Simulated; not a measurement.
**HBr (element-swapped structure): how the settings move a single-point run**

How sensitive is a single-point run of HBr (element-swapped structure) to its settings? A reference run comes first, then four runs with altered input.

Program: an electronic-structure code. Level of theory: reference: DFT r2SCAN, plane waves, PAW, scalar-relativistic, no spin polarisation. These are calculated values, not measurements.

## (1) Starting point

The structure is triclinic, space group P1 (No. 1). The conventional cell has a = 3.933 Å, b = 4.200 Å, c = 5.623 Å, α = 92.33°, β = 90.72°, γ = 90.64°. Around H (site symmetry 1) lie 6 Br at 2.76 to 2.96 Å. H (site symmetry 1) has 5 Br at 2.67 to 2.91 Å as nearest neighbours. Around Br (site symmetry 1) lie 5 H at 2.67 to 2.91 Å. Br (site symmetry 1) is surrounded by 6 H at 2.76 to 2.96 Å.

As a file:

```
H Br
1.0
    -2.76481    0.02522    2.79717
     2.95291   -0.08298    2.98527
    -0.10820    5.62155   -0.05776
H Br
2 2
Direct
  0.98027 0.98344 0.02661
  0.51998 0.51775 0.51638
  0.97007 0.98751 0.51706
  0.47745 0.50440 0.00570
```

## (2) Reference

Input file input.yaml:

```yaml
crystal:
  lattice:
    - [-2.76481102, 0.02522203, 2.79717066]
    - [2.95290576, -0.08297962, 2.98526641]
    - [-0.10820066, 5.62155142, -0.05775759]
  atoms:
    - { symbol: H, position: [0.980265, 0.983437, 0.026606] }
    - { symbol: H, position: [0.519983, 0.51775, 0.516382] }
    - { symbol: Br, position: [0.970067, 0.987511, 0.517062] }
    - { symbol: Br, position: [0.47745, 0.504403, 0.005697] }
kpoints:
  mp_grid: { grid: [5, 4, 3], shift: [0.5, 0.5, 0.0] }
magnetization:
  spin_polarized: false
scf:
  occupations: { method: fermi_dirac }
hamiltonian:
  pseudopotentials: { kind: paw }
  xc: r2scan
basis:
  ecutwfc: 500
output:
  forces: true
  stress: true
  eigenvalues: true
```

The run is started by

```console
dft run input.yaml --threads 1 --pin off --max-ram 2560MiB --backend cpu --events-out ev --progress --plain --runs-dir out
```

The program printed, shortened:

```text
Warning: RAYON_NUM_THREADS=1 ignored (pool sized by the plan → 1); use --threads N
[...]
Pseudopotentials: kind: paw
Pseudopotential: H, paw, valence charge 1, recommended cutoff 500 eV (meta_gga), H.paw
Pseudopotential: Br, paw, valence charge 7, recommended cutoff 500 eV (meta_gga), Br.paw
Functional definition: r2SCAN
[...]
Crystal: 4 atoms, lattice volume = 92.789 Å³
Basis set: ecut = 500 eV, 2371 PW (Γ), exchange–correlation on 120×128×180 points (64 copies of the dense FFT grid, shifted against one another)
Bands: 12, of which v1, the nominal top of the filled ones, is band 8 counted from 1 (7 counted from 0)
Symmetry: 1 space group operations
Space group: P1 (ITA 1), of the structure as read, at distance tolerance 4.5e-5 Å
k-points: 30 of 60 (time reversal used)
[...]
SCF iter   1: F=—  HF=-5612.623452 eV  |F-HF|=—  |Δ(HF+E_count)|=         —  Δρ=1.11e-2  dr2=1.90e-1  dr2_τ=6.94e-3  ethr=1.77e-3  ⟨swp⟩=7.7  Hψ=2303  notcnv=0
[...]
SCF iter   8: F=-5612.649462 eV  HF=-5612.649462 eV  |F-HF|=1.47e-8  |Δ(HF+E_count)|=  3.28e-10  Δρ=4.24e-6  dr2=3.01e-8  dr2_τ=4.44e-10  ethr=6.25e-10  ⟨swp⟩=4.1  Hψ=1199  notcnv=0
[...]
SCF converged after 8 iterations
Free energy (F): -5612.649462 eV
[...]
E sigma→0 (E₀):  -5612.628937 eV
Entropy (-TS):   -0.041050 eV (-10.262 meV/atom)
Fermi energy:    -0.536332 eV
[...]
--- Forces (eV/Å), atoms counted from 1 ---
  atom   1  H     -0.27714246     0.22287479    -0.18700673
  atom   2  H     -0.10630518     0.25621053     0.71014904
  atom   3  Br     0.14500191    -0.31256575    -0.66842229
  atom   4  Br     0.23849277    -0.16653221     0.14523864
[...]
--- Stress (GPa, compression-positive) ---
       -7.385468       0.539542      -1.028948
        0.539542      -8.878004       0.304693
       -1.028948       0.304693      -7.893057
  P = ⅓ Tr σ = -8.0522 GPa (-80.522 kbar)
--- Band table (eV; the first three rows and the last of 30) ---
  k-point 0: bands = ["-14.5318", "-14.0711", "-2.6668", "-2.3360", "-1.9885", "-1.6224", "-0.9061", "-0.7247", "-0.2387", "0.1496", "8.6006", "9.8014"]
[...]
```

Run time: 11 s. Hardware: 1 thread of Intel Xeon Platinum 8259CL at 2.50GHz (Skylake/Cascade Lake), shared host; peak memory 0.54 GiB.

## (3) Changed: dr2_threshold 1.0e-06

Changes to input.yaml since step 2:

```diff
@@ -16,2 +16,3 @@
   occupations: { method: fermi_dirac }
+  convergence: { dr2_threshold: 1.0e-06 }
 hamiltonian:
@@ -25 +26,5 @@
   eigenvalues: true
+  write_density: true
+  write_potential: true
+  elf: true
+  volumetric_format: npy
```

The run is started by

```console
dft run input.yaml --threads 1 --pin off --max-ram 2560MiB --backend cpu --events-out ev --progress --plain --runs-dir out
```

The program printed, shortened:

```text
Warning: scf.convergence.dr2_threshold = 1e-6 eV is looser than this run's default, which is 1e-7 eV or tighter. The error in the forces grows as the threshold's square root, so leave the key out unless less accurate forces are enough
Warning: output.stress: scf.convergence.dr2_threshold = 1e-6 eV is looser than the 4e-10 eV advised for a printed stress (1e-10 eV for each atom of the cell: 4). What an SCF threshold leaves in a stress goes as its square root, and in the free energy as the threshold itself, and one [...]
Warning: RAYON_NUM_THREADS=1 ignored (pool sized by the plan → 1); use --threads N
[...]
[... 4 set-up lines as earlier in the session ...]
[...]
Crystal: 4 atoms, lattice volume = 92.789 Å³
Basis set: ecut = 500 eV, 2371 PW (Γ), exchange–correlation on 120×128×180 points (64 copies of the dense FFT grid, shifted against one another)
Bands: 12, of which v1, the nominal top of the filled ones, is band 8 counted from 1 (7 counted from 0)
[... 2 set-up lines as earlier in the session ...]
k-points: 30 of 60 (time reversal used)
[...]
SCF iter   1: F=—  HF=-5612.623452 eV  |F-HF|=—  |Δ(HF+E_count)|=         —  Δρ=1.11e-2  dr2=1.90e-1  dr2_τ=6.94e-3  ethr=1.77e-3  ⟨swp⟩=7.7  Hψ=2303  notcnv=0
[...]
SCF iter   6: F=-5612.649461 eV  HF=-5612.649461 eV  |F-HF|=3.98e-7  |Δ(HF+E_count)|=   1.00e-5  Δρ=2.41e-5  dr2=8.16e-7  dr2_τ=2.32e-8  ethr=6.25e-9  ⟨swp⟩=10.2  Hψ=3295  notcnv=0
[...]
SCF converged after 6 iterations
Free energy (F): -5612.649461 eV
[...]
E sigma→0 (E₀):  -5612.628948 eV
Entropy (-TS):   -0.041026 eV (-10.257 meV/atom)
Fermi energy:    -0.536417 eV
[...]
--- Forces (eV/Å), atoms counted from 1 ---
  atom   1  H     -0.27709810     0.22280091    -0.18696412
  atom   2  H     -0.10627848     0.25616536     0.71008078
  atom   3  Br     0.14500987    -0.31258326    -0.66842320
  atom   4  Br     0.23848391    -0.16649998     0.14520444
[...]
--- Stress (GPa, compression-positive) ---
       -7.385359       0.539574      -1.029067
        0.539574      -8.877901       0.304744
       -1.029067       0.304744      -7.892666
  P = ⅓ Tr σ = -8.0520 GPa (-80.520 kbar)
--- Band table (eV; the first three rows and the last of 30) ---
  k-point 0: bands = ["-14.5321", "-14.0713", "-2.6669", "-2.3361", "-1.9885", "-1.6225", "-0.9063", "-0.7249", "-0.2386", "0.1497", "8.6008", "9.8017"]
[...]
```

It took 13 s on 1 thread of Intel Xeon Platinum 8259CL at 2.50GHz (Skylake/Cascade Lake), shared host; peak memory 0.56 GiB.

The changed convergence setting doesn't alter the result here (within 0.5 meV/atom).

## (4) Changed: chi_scale 0.0, xc_grid 2

Changes to input.yaml since step 2:

```diff
@@ -16,2 +16,3 @@
   occupations: { method: fermi_dirac }
+  initial_density: { chi_scale: 0.0 }
 hamiltonian:
@@ -21,2 +22,3 @@
   ecutwfc: 500
+  xc_grid: 2
 output:
```

The run is started by

```console
dft run input.yaml --threads 1 --pin off --max-ram 2560MiB --backend cpu --events-out ev --progress --plain --runs-dir out
```

The program printed, shortened:

```text
Warning: RAYON_NUM_THREADS=1 ignored (pool sized by the plan → 1); use --threads N
[...]
[... 4 set-up lines as earlier in the session ...]
[...]
Crystal: 4 atoms, lattice volume = 92.789 Å³
Basis set: ecut = 500 eV, 2371 PW (Γ), exchange–correlation on 60×64×90 points (8 copies of the dense FFT grid, shifted against one another)
Bands: 12, of which v1, the nominal top of the filled ones, is band 8 counted from 1 (7 counted from 0)
[... 2 set-up lines as earlier in the session ...]
k-points: 30 of 60 (time reversal used)
[...]
SCF iter   1: F=—  HF=-5613.083683 eV  |F-HF|=—  |Δ(HF+E_count)|=         —  Δρ=4.12e-2  dr2=2.41e0  dr2_τ=2.78e-2  ethr=3.10e-3  ⟨swp⟩=6.7  Hψ=2232  notcnv=0
[...]
SCF iter   9: F=-5612.649471 eV  HF=-5612.649471 eV  |F-HF|=2.24e-8  |Δ(HF+E_count)|=   6.73e-7  Δρ=5.19e-6  dr2=2.31e-8  dr2_τ=1.19e-9  ethr=6.25e-10  ⟨swp⟩=4.3  Hψ=2031  notcnv=0
[...]
SCF converged after 9 iterations
Free energy (F): -5612.649471 eV
[...]
E sigma→0 (E₀):  -5612.628948 eV
Entropy (-TS):   -0.041046 eV (-10.262 meV/atom)
Fermi energy:    -0.536373 eV
[...]
--- Forces (eV/Å), atoms counted from 1 ---
  atom   1  H     -0.27710793     0.22282285    -0.18698188
  atom   2  H     -0.10627142     0.25615550     0.71021776
  atom   3  Br     0.14510363    -0.31263201    -0.66862748
  atom   4  Br     0.23808377    -0.16655555     0.14545418
[...]
--- Stress (GPa, compression-positive) ---
       -7.385473       0.539535      -1.029039
        0.539535      -8.877708       0.304667
       -1.029039       0.304667      -7.893140
  P = ⅓ Tr σ = -8.0521 GPa (-80.521 kbar)
--- Band table (eV; the first three rows and the last of 30) ---
  k-point 0: bands = ["-14.5319", "-14.0711", "-2.6669", "-2.3361", "-1.9885", "-1.6224", "-0.9061", "-0.7248", "-0.2387", "0.1496", "8.6005", "9.8013"]
[...]
```

Wall time 9.1 s (1 thread of Intel Xeon Platinum 8259CL at 2.50GHz (Skylake/Cascade Lake), shared host); peak memory 0.41 GiB.

Changing the start and numerical grids hardly moves the energy: 0.0 meV/atom.

## (5) Variant: starting moments, spin_polarized true

Input file input.yaml:

```yaml
crystal:
  lattice:
    - [-2.76481102, 0.02522203, 2.79717066]
    - [2.95290576, -0.08297962, 2.98526641]
    - [-0.10820066, 5.62155142, -0.05775759]
  atoms:
    - { symbol: H, position: [0.980265, 0.983437, 0.026606], spin: 2.0 }
    - { symbol: H, position: [0.519983, 0.51775, 0.516382], spin: -4.0 }
    - { symbol: Br, position: [0.970067, 0.987511, 0.517062], spin: -4.0 }
    - { symbol: Br, position: [0.47745, 0.504403, 0.005697], spin: -2.0 }
kpoints:
  mp_grid: { grid: [5, 4, 3], shift: [0.5, 0.5, 0.0] }
magnetization:
  spin_polarized: true
scf:
  occupations: { method: fermi_dirac }
hamiltonian:
  pseudopotentials: { kind: paw }
  xc: r2scan
basis:
  ecutwfc: 500
output:
  forces: true
  stress: true
  eigenvalues: true
```

The run is started by

```console
dft run input.yaml --threads 1 --pin off --max-ram 2560MiB --backend cpu --events-out ev --progress --plain --runs-dir out
```

The program printed, shortened:

```text
Warning: RAYON_NUM_THREADS=1 ignored (pool sized by the plan → 1); use --threads N
[...]
[... 4 set-up lines as earlier in the session ...]
[...]
Crystal: 4 atoms, lattice volume = 92.789 Å³
Basis set: ecut = 500 eV, 2371 PW (Γ), exchange–correlation on 120×128×180 points (64 copies of the dense FFT grid, shifted against one another)
Bands: 18, of which v1, the nominal top of the filled ones, is band 8 counted from 1 (7 counted from 0)
[... 2 set-up lines as earlier in the session ...]
Magnetic group: BNS 1.1 (UNI 1), of the structure as read, at distance tolerance 4.5e-5 Å
k-points: 30 of 60 (time reversal used)
[...]
Starting moments: Σ|m| = 12 μB on 4 of 4 sites
[...]
Free energy (F): -5612.663297 eV
[...]
E sigma→0 (E₀):  -5612.640066 eV
Entropy (-TS):   -0.046464 eV (-11.616 meV/atom)
Fermi energy:    -0.532572 eV
[...]
--- Forces (eV/Å), atoms counted from 1 ---
  atom   1  H     -0.25215244     0.20463060    -0.16283388
  atom   2  H     -0.09814665     0.24342802     0.68073911
  atom   3  Br     0.13405678    -0.28646683    -0.63192169
  atom   4  Br     0.21627591    -0.16159079     0.11399839
[...]
--- Stress (GPa, compression-positive) ---
       -6.870483       0.498835      -0.936120
        0.498835      -8.380515       0.292617
       -0.936120       0.292617      -7.328728
  P = ⅓ Tr σ = -7.5266 GPa (-75.266 kbar)
--- Band table (eV; the first three rows and the last of 60) ---
  k-point 0 ↑: bands = ["-14.4788", "-14.0001", "-2.7374", "-2.4699", "-2.0316", "-1.5748", "-0.8505", "-0.6605", "-0.4053", "0.3838", "8.6172", "9.7781", "10.5067", "11.5211", "11.6636", "11.9115", "11.9814", "12.8043"]
[...]
```

It took 88 s on 1 thread of Intel Xeon Platinum 8259CL at 2.50GHz (Skylake/Cascade Lake), shared host; peak memory 0.61 GiB.

Changing the spin polarisation moves the energy by -3.5 meV/atom, and the pressure goes from -8.1 to -7.5 GPa, the absolute moment goes from 0.00 to 0.76 μB and the largest force goes from 0.76 to 0.73 eV/Å. The runs ended in different states; this one is the lower. Cost: 31 SCF cycles against 8, 88 s against 11 s.

## (6) Changed: preconditioner ldos, lower_state_search off

Changes to input.yaml since step 2:

```diff
@@ -16,2 +16,4 @@
   occupations: { method: fermi_dirac }
+  mixing: { preconditioner: ldos }
+  lower_state_search: "off"
 hamiltonian:
@@ -25 +27,5 @@
   eigenvalues: true
+  write_density: true
+  write_potential: true
+  elf: true
+  volumetric_format: npy
```

The run is started by

```console
dft run input.yaml --threads 1 --pin off --max-ram 2560MiB --backend cpu --events-out ev --progress --plain --runs-dir out
```

The program printed, shortened:

```text
Warning: RAYON_NUM_THREADS=1 ignored (pool sized by the plan → 1); use --threads N
[...]
[... 4 set-up lines as earlier in the session ...]
[...]
Crystal: 4 atoms, lattice volume = 92.789 Å³
Basis set: ecut = 500 eV, 2371 PW (Γ), exchange–correlation on 120×128×180 points (64 copies of the dense FFT grid, shifted against one another)
Bands: 12, of which v1, the nominal top of the filled ones, is band 8 counted from 1 (7 counted from 0)
[... 2 set-up lines as earlier in the session ...]
k-points: 30 of 60 (time reversal used)
[...]
SCF iter   7: F=-5612.649462 eV  HF=-5612.649462 eV  |F-HF|=3.49e-8  |Δ(HF+E_count)|=   7.64e-8  Δρ=5.94e-6  dr2=5.80e-8  dr2_τ=8.22e-10  ethr=6.25e-10  ⟨swp⟩=11.1  Hψ=2907  notcnv=0
[...]
SCF converged after 7 iterations
Free energy (F): -5612.649462 eV
[...]
E sigma→0 (E₀):  -5612.628942 eV
Entropy (-TS):   -0.041039 eV (-10.260 meV/atom)
Fermi energy:    -0.536380 eV
[...]
--- Forces (eV/Å), atoms counted from 1 ---
  atom   1  H     -0.27717615     0.22288997    -0.18701725
  atom   2  H     -0.10631026     0.25624377     0.71017363
  atom   3  Br     0.14501071    -0.31261074    -0.66845894
  atom   4  Br     0.23850584    -0.16653496     0.14526075
[...]
--- Stress (GPa, compression-positive) ---
       -7.385383       0.539566      -1.029024
        0.539566      -8.877829       0.304699
       -1.029024       0.304699      -7.892955
  P = ⅓ Tr σ = -8.0521 GPa (-80.521 kbar)
--- Band table (eV; the first three rows and the last of 30) ---
  k-point 0: bands = ["-14.5320", "-14.0712", "-2.6669", "-2.3361", "-1.9884", "-1.6224", "-0.9062", "-0.7248", "-0.2387", "0.1496", "8.6005", "9.8014"]
[...]
```

Wall time 16 s (1 thread of Intel Xeon Platinum 8259CL at 2.50GHz (Skylake/Cascade Lake), shared host); peak memory 0.56 GiB.

The changed input (mixing and search for lower states) leaves the energy the same to the digits printed.

## (7) All runs together

| run | ending | energy change | pressure (GPa) | gap (eV) | abs. moment (μB) | force (eV/Å) | cycles | time |
| --- | --- | --- | --- | --- | --- | --- | --- | --- |
| reference | converged | 0 | -8.1 | 0.08 | 0.00 | 0.76 | 8 | 11 s |
| 1: dr2_threshold 1.0e-06 | converged | 0.0 meV/atom | -8.1 | 0.08 | 0.00 | 0.76 | 6 | 13 s |
| 2: chi_scale 0.0, xc_grid 2 | converged | 0.0 meV/atom | -8.1 | 0.08 | 0.00 | 0.76 | 9 | 9.1 s |
| 3: starting moments, spin_polarized true | converged | -3.5 meV/atom | -7.5 | - | 0.76 | 0.73 | 31 | 88 s |
| 4: preconditioner ldos, lower_state_search off | converged | 0.0 meV/atom | -8.1 | 0.08 | 0.00 | 0.76 | 7 | 16 s |

Times don't compare one to one where runs were asked for different outputs or read a saved state (see the inputs); cycles may leave out searches for a lower state.

Residual by cycle in the longest SCF loop of each run; runs are numbered as in the table. The quantity is the density residual dr2, in eV.

| cycle | reference | run 1 | run 2 | run 3 | run 4 |
| --- | --- | --- | --- | --- | --- |
| 1 | 0.19 | 0.19 | 2.41 | 3.62 | 0.19 |
| 4 | 2.5e-4 | 2.5e-4 | 0.178 | 0.501 | 2.1e-4 |
| 6 | 8.0e-7 | 8.2e-7 | 2.8e-4 | 0.571 | 6.7e-7 |
| 9 | - | - | 2.3e-8 | 0.403 | - |
| 12 | - | - | - | 0.00321 | - |
| 15 | - | - | - | 4.6e-5 | - |
| 17 | - | - | - | 3.0e-5 | - |
| 20 | - | - | - | 5.8e-7 | - |
| 23 | - | - | - | 4.5e-8 | - |
| 26 | - | - | - | 2.9e-8 | - |
| 28 | - | - | - | 1.0e-8 | - |
| 31 | - | - | - | 7.2e-10 | - |

**Reading.** Of the converged runs whose energies compare with the reference's, «starting moments, spin_polarized true» moves the energy most (-3.5 meV/atom). The pressure spans -8.1 to -7.5 GPa over the reference and the converged variants.

Caveats on the reference run: its mesh is coarse for a cell with so small a gap or none; the structure is made up and not relaxed.
